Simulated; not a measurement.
Start of a relaxation of Zr2Si4GePd:

```cif
data_structure
_symmetry_space_group_name_H-M 'I-42m'
_symmetry_Int_Tables_number 121
_cell_length_a 6.6875
_cell_length_b 6.6875
_cell_length_c 5.7951
_cell_angle_alpha 90.000
_cell_angle_beta 90.000
_cell_angle_gamma 90.000
_cell_volume 259.17
loop_
_atom_site_label
_atom_site_type_symbol
_atom_site_symmetry_multiplicity
_atom_site_Wyckoff_symbol
_atom_site_fract_x
_atom_site_fract_y
_atom_site_fract_z
_atom_site_occupancy
Zr1 Zr 4 c 0.00000 0.50000 0.00000 1
Si1 Si 8 i 0.82878 0.17122 0.73060 1
Ge1 Ge 2 b 0.00000 0.00000 0.50000 1
Pd1 Pd 2 a 0.00000 0.00000 0.00000 1
```

Theory: DFT PBE, scalar-relativistic, plane waves, PAW. Cutoff 420 eV, Gaussian smearing, Γ-centred meshes. Cell and atoms relax first on a coarse mesh, the cell is then made exact in the group found at 0.06 to 0.08 Å, and last on a converged mesh; the steps can't lower the symmetry of their start. No spin polarisation.

A guess keeps its type if space group and coordination stay and the shape of the cell changes little (axis ratios within about 15 %, angles within 6°); the volume may change.

Task: Does it keep its structure type, or change into something else?

Result: It doesn't keep its type. The symmetry stays I-42m (No. 121). The volume per atom grows by 2.5 %, from 16.2 to 16.6 Å³. The shortest distance goes from 2.10 Å (Si–Ge) to 2.52 Å (Si–Pd). The ratio c/a of the conventional cell changes by a factor of 1.44. Counting neighbours within 15 % of an atom's shortest distance, the start has Ge 4, Pd 4, Si 2, Zr 10 and the end Ge 4, Pd 4, Si 6, Zr 12. In detail, at the end Zr is surrounded by 8 Si at 2.84–2.85 Å, 2 Ge at 2.98 Å and 2 Pd at 2.98 Å; Si is surrounded by 1 Pd at 2.52 Å, 1 Ge at 2.53 Å, 4 Zr at 2.84–2.85 Å, 4 Si at 3.04 Å, 1 Ge at 3.13 Å and 1 Pd at 3.14 Å; around Ge lie 4 Si at 2.53 Å, 4 Zr at 2.98 Å and 4 Si at 3.13 Å; around Pd lie 4 Si at 2.52 Å, 4 Zr at 2.98 Å and 4 Si at 3.14 Å.

```
Zr Si Ge Pd
1.0
    -2.98320    2.98320    3.72993
     2.98320   -2.98320    3.72993
     2.98320    2.98320   -3.72993
Zr Si Ge Pd
2 4 1 1
Direct
  0.50000 0.00000 0.50000
  0.00000 0.50000 0.50000
  0.95242 0.54916 0.00000
  0.54916 0.95242 0.00000
  0.04758 0.04758 0.59674
  0.45084 0.45084 0.40326
  0.50000 0.50000 0.00000
  0.00000 0.00000 0.00000
```

The last run used an 8×8×8 mesh for its 8-atom cell and Gaussian smearing of 0.10 eV. Symmetry constrained the relaxation, so the result can be a saddle point. Another cell of the same search, in Pmmn, lies 29 meV/atom lower, so this cell isn't the stable form at this level.

Wall-clock times, where recorded: PBE single point (8 atoms), 21 s on one thread; PBE cell relaxation (3 runs, 8 to 16 atoms), 68 s to 2.4 min each on 1 to 4 threads. They ran on Intel Xeon Platinum 8259CL (Skylake/Cascade Lake) or Intel Xeon Platinum 8488C (Sapphire Rapids). Launch command of the longest: `dft run input.yaml --threads 1 --pin off --max-ram 2560MiB --backend cpu --events-out ev --progress --plain --runs-dir out`. Each time covers all that its run computed. The hosts were shared with other jobs. The program was a development build.
